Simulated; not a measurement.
InHg:

```
In Hg
1.0
     0.00000    3.06885    3.06885
     3.06885    0.00000    3.06885
     3.06885    3.06885    0.00000
In Hg
1 1
Cartesian
  0.0000 0.0000 0.0000
  3.0688 3.0688 3.0688
```

The cell was built by a generator and needn't be a form met in nature.

Base run:

| Property | Result |
| --- | --- |
| Program | unnamed code |
| Functional | RPBE |
| Potentials or basis | built-in PAW |
| Cutoff | 420 eV (not typed: the program's choice for these potentials) |
| k mesh | 8 × 8 × 8 |
| Occupations | fermi-dirac, width 0.05 eV |
| Spin | no spin polarisation |

Its results: band gap on the k mesh none (metal or under the smearing width); pressure 1.9 GPa.

Question: The run is repeated on the same cell with these changes: functional from RPBE to PBE. What comes out?

Answer: Band gap on the k mesh none (metal or under the smearing width); pressure 0.1 GPa.

PBE binds more tightly than RPBE, so the same cell stands under less pressure.

Caveats: spin-orbit coupling is left out, which moves the levels of the heavy elements; the PAW data sets come from PBE, with cores solved anew for the run's functional, which leaves a small shift of forces and pressure (some runs).

Wall times with 2 atoms in the input: PBE band structure, 2.3 s; RPBE band structure, 2.5 s. They ran on 2 threads of Arm Neoverse V2. Launch command: `dft run input.yaml --threads 2 --pin off --max-ram 5632MiB --backend cpu --events-out ev --progress --plain --runs-dir out`. Each time covers all that its run computed. The hosts were shared, and the program was a development build.
